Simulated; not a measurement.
# CoBi3: magnetic states

An exercise on one series of results from a longer session: the logs are not shown, and one member is left open.

Computed with an electronic-structure code (DFT PBE, scalar-relativistic, plane waves, PAW, unless a step's input says otherwise).

1 further run of the same task is left out (it didn't finish).

## The starting structure

Symmetry: Fm-3m, No. 225, cubic system. The conventional cell has a = 7.394 Å, b = 7.394 Å, c = 7.394 Å, α = 90.00°, β = 90.00°, γ = 90.00°. Bi (site symmetry -43m) has 4 Bi at 3.20 Å and 4 Co at 3.20 Å as nearest neighbours. Bi (site symmetry m-3m) has 8 Bi at 3.20 Å as nearest neighbours. Co (site symmetry m-3m) is surrounded by 8 Bi at 3.20 Å.

Structure file:

```
Bi Co
1.0
     0.00000    3.69720    3.69720
     3.69720    0.00000    3.69720
     3.69720    3.69720    0.00000
Bi Co
3 1
Direct
  0.25000 0.25000 0.25000
  0.75000 0.75000 0.75000
  0.50000 0.50000 0.50000
  0.00000 0.00000 0.00000
```

This is a hypothetical structure, made by putting the elements on a prototype's sites.

Set-up of the first run:

(A quick probe on a coarse mesh, which set the mesh and smearing, is not shown.)

File input.yaml:

```yaml
crystal:
  lattice:
    - [0.0, 3.6971953642, 3.6971953642]
    - [3.6971953642, 0.0, 3.6971953642]
    - [3.6971953642, 3.6971953642, 0.0]
  atoms:
    - { symbol: Bi, position: [0.25, 0.25, 0.25] }
    - { symbol: Bi, position: [0.75, 0.75, 0.75] }
    - { symbol: Bi, position: [0.5, 0.5, 0.5] }
    - { symbol: Co, position: [0.0, 0.0, 0.0], spin: 1.63 }
basis:
  ecutwfc: 420
kpoints:
  mp_grid: { grid: [10, 10, 10] }
hamiltonian:
  xc: pbe
scf:
  occupations: { method: gaussian, width: 0.1 }
output:
  forces: true
  stress: true
  eigenvalues: true
  populations: true
magnetization:
  spin_polarized: true
relax:
  adjacent_minimum: "off"
  f_tol: 0.01
  max_steps: 80
  cell: { stress_tol: 0.05 }
```

Run with:

```sh
$ dft run input.yaml --threads 1 --pin off --max-ram 2560MiB --backend cpu --events-out ev --progress --plain --runs-dir out
```

Steps of the session up to this table: The relaxation; Magnetic start: no spin polarisation; Start: ferromagnetic; Start: large parallel starting moments; Start: antiferromagnetic, doubled cell, propagation vector (0, 0, 1/2); Start: antiferromagnetic, doubled cell, propagation vector (0, 1/2, 1/2); Magnetic start: small parallel starting moments.

One of the session's tables, all rows but one given; the rest of the session is left out.

It belongs to the step «The magnetic starts in order of energy». 

```
                                                            start  energy above the lowest (meV/atom)  pressure (GPa)
                                                    ferromagnetic                                0.00             0.0
                                  large parallel starting moments                                0.00             0.0
                                  small parallel starting moments                                0.00             0.0
  antiferromagnetic, doubled cell, propagation vector (0, 0, 1/2)                                   ?               ?
antiferromagnetic, doubled cell, propagation vector (0, 1/2, 1/2)                                6.56             0.2
                                                          no spin                                46.1            -1.5
```

Q: Estimate the row for antiferromagnetic, doubled cell, propagation vector (0, 0, 1/2) from the others.

As computed: energy above the lowest (meV/atom): 0.40; pressure (GPa): 0.1. In the column «energy above the lowest (meV/atom)» it lies between small parallel starting moments (0.00) and antiferromagnetic, doubled cell, propagation vector (0, 1/2, 1/2) (6.56).

To keep in mind: Warnings in the runs' records: minimisation memory short.

Wall times, where recorded: PBE single point (7 runs, 4 to 8 atoms), 9.8 s to 9.7 min each; PBE cell relaxation (4 atoms), 3.4 min. They ran on one thread of Arm Neoverse V1. The times give a sense of scale, and aren't a controlled comparison. The hosts were shared, and the program was a development build.
